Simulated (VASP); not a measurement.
Runs of VASP 6.6.1 on Cu5C2. The cell holds a slab with vacuum, 7 atoms: a = 2.556 Å, b = 2.556 Å, c = 24.748 Å, α = 90.00°, β = 90.00°, γ = 120.00°. The cell was built by a generator and needn't be a form met in nature.

```csv
level,potentials or basis,gap on the mesh (eV),largest force (eV/Å)
PBE+TS,"VASP PAW PBE potentials, release 64 (Cu, C)",none,0.17
LDA,"VASP PAW LDA potentials, release 64 (Cu, C)",none,(a)
PBE,"VASP PAW PBE potentials, release 64 (Cu, C)",none,0.05
PBE+D3(BJ),"VASP PAW PBE potentials, release 64 (Cu, C)",none,0.16
PBE+D4,"VASP PAW PBE potentials, release 64 (Cu, C)",none,0.16
```

Alike in all rows: task single point; no spin polarisation; cell as given; k mesh 12 × 12 × 1; cutoff (eV) 520; smearing fermi-dirac 0.05 eV.

**Question.** Estimate the missing entries.

**Answer.** (a) 0.49.

Caveats: atom-pairwise D2, TS and ULG terms overbind metals (some runs).

A k mesh can miss the band edges.

A gap of «none» marks a metal or a gap under the smearing width.

Not every run made on this cell is shown here.

Run times: 5 timed runs behind this (inputs of 7 atoms) needed 1.7 to 2 min of wall time each (median 1.9 min), on one MPI rank of Intel Xeon 6975P-C (Granite Rapids). For example: LDA single point, 1.7 min; PBE+D3(BJ) single point, 1.9 min. Each time covers all that its run computed. The hosts were shared, so the times are rough.
